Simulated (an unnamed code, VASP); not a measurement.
# C (twisted graphene monolayer on bilayer, 21.79 deg) in two plane-wave programs, part 3 of 3

One calculation is typed for both programs; each brings its own data sets. How far apart do they land? The cell is taken from a series of runs on this material, whose earlier steps may have relaxed, scaled, displaced or heated it; both programs get it as it stands.

VASP 6.6.1 and the unnamed code.

So far: The structure; the unnamed code: single point, LDA; VASP: single point, LDA; Side by side; VASP: single point, PBE with D3(BJ).

## 6. The unnamed code: single point, PBE with D3(BJ)

Level of this step: the unnamed code beside VASP: Kohn-Sham DFT, plane waves, PBE with D3(BJ) (unnamed code).

The same cell, functional, mesh and smearing now go to the unnamed code, which takes its cutoff from its data sets.

The cell is taken from a series of runs on this material, whose earlier steps may have relaxed, scaled, displaced or heated it; both programs get it as it stands.

File input.yaml:

```yaml
crystal:
  lattice:
    - [6.5085, 0.0, 0.0]
    - [-3.25425, 5.63653, 0.0]
    - [0.0, 0.0, 20.69]
  atoms:
    - { symbol: C, position: [0.19048, 0.2381, 0.33909] }
    - { symbol: C, position: [0.2381, 0.04762, 0.33925] }
    - { symbol: C, position: [0.33333, 0.66667, 0.33909] }
    - { symbol: C, position: [0.38095, 0.47619, 0.33924] }
    - { symbol: C, position: [0.47619, 0.09524, 0.33909] }
    - { symbol: C, position: [0.52381, 0.90476, 0.33924] }
    - { symbol: C, position: [0.61905, 0.52381, 0.33909] }
    - { symbol: C, position: [0.66667, 0.33333, 0.33925] }
    - { symbol: C, position: [0.7619, 0.95238, 0.33909] }
    - { symbol: C, position: [0.80952, 0.7619, 0.33925] }
    - { symbol: C, position: [0.90476, 0.38095, 0.33909] }
    - { symbol: C, position: [0.95238, 0.19048, 0.33925] }
    - { symbol: C, position: [0.04762, 0.80952, 0.33909] }
    - { symbol: C, position: [0.09524, 0.61905, 0.33924] }
    - { symbol: C, position: [0.38093, 0.47617, 0.49665] }
    - { symbol: C, position: [0.42857, 0.2857, 0.49673] }
    - { symbol: C, position: [0.52383, 0.90476, 0.49665] }
    - { symbol: C, position: [0.57142, 0.71428, 0.49681] }
    - { symbol: C, position: [0.66667, 0.33333, 0.49652] }
    - { symbol: C, position: [0.7143, 0.14287, 0.49673] }
    - { symbol: C, position: [0.80952, 0.76191, 0.49664] }
    - { symbol: C, position: [0.85713, 0.57143, 0.49673] }
    - { symbol: C, position: [0.95239, 0.19048, 0.49664] }
    - { symbol: C, position: [0.0, 0.0, 0.49684] }
    - { symbol: C, position: [0.09524, 0.61907, 0.49665] }
    - { symbol: C, position: [0.14287, 0.42858, 0.49681] }
    - { symbol: C, position: [0.23809, 0.04761, 0.49664] }
    - { symbol: C, position: [0.28572, 0.85713, 0.49681] }
kpoints:
  mp_grid: { grid: [3, 3, 1] }
hamiltonian:
  xc: pbe
  dispersion: d3bj
scf:
  occupations: { method: gaussian, width: 0.05 }
output:
  forces: true
```

On the command line:

```bash
$ dft run input.yaml --threads 4 --pin off --max-ram 8192MiB --backend cpu --events-out ev --progress --plain --runs-dir out
```

Numbers of over 12 decimals in the logs are rounded to 6 here.

Log:

```text
[...]
Crystal: 28 atoms, lattice volume = 759.020 Å³
Basis set: ecut = 420 eV, 14793 PW (Γ), exchange–correlation on 90×90×288 points (8 copies of the dense FFT grid, shifted against one another)
Bands: 84, of which v1, the nominal top of the filled ones, is band 56 counted from 1 (55 counted from 0)
Symmetry: 3 space group operations
[...]
k-points: 3 of 9 (time reversal used)
[...]
atom   5  C      0.00119851    -0.00093284     0.00991095
  atom   6  C     -0.00122529     0.00082053    -0.03769534
  atom   7  C     -0.00140712    -0.00057152     0.00991095
  atom   8  C     -0.00000000    -0.00000000    -0.04072721
[...]
atom  25  C      0.00167475    -0.00728759     0.03451277
  atom  26  C     -0.00468012    -0.00232993    -0.01038175
  atom  27  C      0.00238632     0.00005006     0.03888436
  atom  28  C      0.00032228     0.00521806    -0.01038175
  max |Σ_I F_I| component: 4.86e-5 eV/Å
[key lines of the parts left out:]
SCF converged after 7 iterations
Free energy (F): -7029.301511 eV
Fermi energy:    -0.602358 eV
```

The job ended after 3.2 s (4 threads of Arm Neoverse V2, shared host; peak memory 1.1 GiB).

## 7. Side by side

Where the cell holds vacuum, a pressure given here is an average over it and none of the material.

## 8. The unnamed code: single point, revPBE with D3(BJ)

With cell and atoms fixed, the geometry can't cause a difference; cores, projectors, grids and the points listed under the comparison can.

The cell is taken from a series of runs on this material, whose earlier steps may have relaxed, scaled, displaced or heated it; both programs get it as it stands.

Edit input.yaml of step 6 so:

```diff
@@ -37,3 +37,3 @@
 hamiltonian:
-  xc: pbe
+  xc: revpbe
   dispersion: d3bj
```

Log:

```text
[...]
Crystal: 28 atoms, lattice volume = 759.020 Å³
Basis set: ecut = 420 eV, 14793 PW (Γ), exchange–correlation on 90×90×288 points (8 copies of the dense FFT grid, shifted against one another)
Bands: 84, of which v1, the nominal top of the filled ones, is band 56 counted from 1 (55 counted from 0)
Symmetry: 3 space group operations
[...]
k-points: 3 of 9 (time reversal used)
[...]
atom   5  C      0.00120700    -0.00093893     0.04493606
  atom   6  C     -0.00123700     0.00083402    -0.00319296
  atom   7  C     -0.00141664    -0.00057583     0.04493606
  atom   8  C     -0.00000000    -0.00000000    -0.00617091
[...]
atom  25  C      0.00169542    -0.00737563     0.00014355
  atom  26  C     -0.00473342    -0.00235993    -0.04530998
  atom  27  C      0.00243071     0.00006500     0.00438273
  atom  28  C      0.00032295     0.00527923    -0.04530998
  max |Σ_I F_I| component: 6.95e-5 eV/Å
[key lines of the parts left out:]
SCF converged after 7 iterations
Free energy (F): -7059.586053 eV
Fermi energy:    -0.497778 eV
```

Wall time 3.3 s (4 threads of Arm Neoverse V2, shared host); peak memory 1.1 GiB.

## 9. VASP: single point, revPBE with D3(BJ)

The same cell, functional, mesh and smearing now go to VASP, with its own data sets.

File INCAR:

```
SYSTEM = C
PREC = Accurate
ENCUT = 520
EDIFF = 1E-06
NELM = 120
ISMEAR = 0
SIGMA = 0.05
LREAL = .FALSE.
ALGO = Normal
GGA = RE
IVDW = 12
NBANDS = 80
LORBIT = 11
LWAVE = .FALSE.
LCHARG = .FALSE.
ISIF = 2
LASPH = .TRUE.
GGA_COMPAT = .FALSE.
KPAR = 2
```

File POSCAR:

```
C
1.0
    6.5085000000      0.0000000000      0.0000000000
   -3.2542500000      5.6365300000      0.0000000000
    0.0000000000      0.0000000000     20.6900000000
C
28
Direct
    0.1904800000      0.2381000000      0.3390900000
    0.2381000000      0.0476200000      0.3392500000
    0.3333333333      0.6666666667      0.3390900000
    0.3809500000      0.4761900000      0.3392400000
    0.4761900000      0.0952400000      0.3390900000
    0.5238100000      0.9047600000      0.3392400000
    0.6190500000      0.5238100000      0.3390900000
    0.6666666667      0.3333333333      0.3392500000
    0.7619000000      0.9523800000      0.3390900000
    0.8095200000      0.7619000000      0.3392500000
    0.9047600000      0.3809500000      0.3390900000
    0.9523800000      0.1904800000      0.3392500000
    0.0476200000      0.8095200000      0.3390900000
    0.0952400000      0.6190500000      0.3392400000
    0.3809300000      0.4761700000      0.4966500000
    0.4285700000      0.2857000000      0.4967300000
    0.5238300000      0.9047600000      0.4966500000
    0.5714166667      0.7142833333      0.4968100000
    0.6666666667      0.3333333333      0.4965200000
    0.7143000000      0.1428700000      0.4967300000
    0.8095200000      0.7619100000      0.4966400000
    0.8571300000      0.5714300000      0.4967300000
    0.9523900000      0.1904800000      0.4966400000
    0.0000000000      0.0000000000      0.4968400000
    0.0952400000      0.6190700000      0.4966500000
    0.1428666667      0.4285833333      0.4968100000
    0.2380900000      0.0476100000      0.4966400000
    0.2857166667      0.8571333333      0.4968100000
```

File KPOINTS:

```
Automatic mesh
0
Gamma
3 3 1
0 0 0
```

PAW data sets: C (PBE family, release 64).

On the command line:

```bash
$ mpirun -np 8 vasp_std
```

Log:

```text
[banner, memory and clock lines left out]
running    8 mpi-ranks, on    1 nodes
[...]
[... a notice as in an earlier step ...]

 [... a notice as in an earlier step ...]

 [... a notice as in an earlier step ...]

 LDA part: xc-table for (Slater+PW92), standard interpolation
 POSCAR, INCAR and KPOINTS ok, starting setup
[...]
entering main loop
       N       E                     dE             d eps       ncg     rms          rms(c)
DAV:   1     0.961085515399E+03    0.96109E+03   -0.46277E+04   480   0.113E+03
DAV:   2    -0.117396341269E+03   -0.10785E+04   -0.10238E+04   720   0.285E+02
DAV:   3    -0.259830961448E+03   -0.14243E+03   -0.14154E+03   592   0.104E+02
DAV:   4    -0.264037525424E+03   -0.42066E+01   -0.41890E+01   608   0.216E+01
[...]
DAV:  22    -0.247697335691E+03   -0.63277E-05   -0.64724E-08   336   0.587E-04    0.171E-04
DAV:  23    -0.247697337778E+03   -0.20873E-05   -0.18317E-08   352   0.326E-04    0.385E-05
DAV:  24    -0.247697337934E+03   -0.15609E-06   -0.13880E-09   400   0.141E-04
   1 F= -.25499069E+03 E0= -.25498442E+03  d E =-.125375E-01
```

Hardware: 8 MPI ranks of Intel Xeon 6975P-C (Granite Rapids), shared host.

OUTCAR, selected parts (step 9):

```text
 Edisp (eV)   -7.29336

  Total      11.31294    11.31295    -1.06541     0.00000     0.00000    -0.00000
  in kB      23.87991    23.87994    -2.24892     0.00000     0.00000    -0.00000
  external pressure =       15.17 kB  Pullay stress =        0.00 kB

 POSITION                                       TOTAL-FORCE (eV/Angst)
 -----------------------------------------------------------------------------------
      0.46490      1.34206      7.01577        -0.000788     -0.001800      0.044476
      1.39471      0.26841      7.01908        -0.001913     -0.000392     -0.006266
     -0.00000      3.75769      7.01577        -0.000000      0.000000      0.041759
      0.92977      2.68406      7.01888         0.001264      0.000609     -0.003583
      2.78935      0.53682      7.01577         0.001117     -0.000892      0.043904
      0.46490      5.09971      7.01888        -0.001159      0.000790     -0.003583
      2.32448      2.95247      7.01577        -0.001331     -0.000521      0.043904
      3.25425      1.87884      7.01908        -0.000000      0.000000     -0.006500
      1.85954      5.36812      7.01577         0.001953      0.000218      0.044476
      2.78935      4.29447      7.01908         0.000617      0.001852     -0.006266
      4.64892      2.14724      7.01577         0.000214      0.001414      0.043904
      5.57870      1.07365      7.01908         0.001295     -0.001460     -0.006266
     -2.32445      4.56288      7.01577        -0.001165      0.001582      0.044476
     -1.39467      3.48929      7.01888        -0.000105     -0.001399     -0.003583
[...]
-----------------------------------------------------------------------------------
    total drift:                               -0.000000      0.000000     -0.000367

  FREE ENERGIE OF THE ION-ELECTRON SYSTEM (eV)
  ---------------------------------------------------
  free  energy   TOTEN  =      -254.9906935196 eV

  energy  without entropy=     -254.9781559733  energy(sigma->0) =     -254.98442475

[... 2 parts as in an earlier step ...]

[... 1 further part left out ...]
[key lines of the parts left out:]
E-fermi :  -1.2502
```

## 10. Side by side

What differs besides the data sets and the points named for the pairs above, as far as they apply: the unnamed code makes its cores anew for this functional, VASP keeps those of its PBE data sets. Total energies have different zeros and are not compared.

Where the cell holds vacuum, a pressure given here is an average over it and none of the material.

## 11. Outcome

| Quantity | Value |
| --- | --- |
| r.m.s. force difference (single point, LDA) | 0.42 meV/Å |
| r.m.s. force difference (single point, PBE with D3(BJ)) | 0.47 meV/Å |
| r.m.s. force difference (single point, revPBE with D3(BJ)) | 0.45 meV/Å |

**Reading.** The r.m.s. force difference is 0.47 meV/Å (single point, PBE with D3(BJ)), within the 12 meV/Å picked in this series as the mark of a large difference. 6 further pairs of this series are not shown here. How closely two codes agree says nothing of how well the functional describes the real material.

[Lines on the potential files, build, host, timing and source positions are cut from VASP's logs without a mark.]

[Logs are printed without paths, hosts, clocks, repeated set-up lines and the standing remarks that a program may print on its own settings, such as how far it seeks lower states.]

[Hosts, paths, dates, database ids (printed as entryN), source tags and the programs' standing remarks are cut or masked in the printed files.]

[VASP runs that did not converge can be left out without a line of their own.]
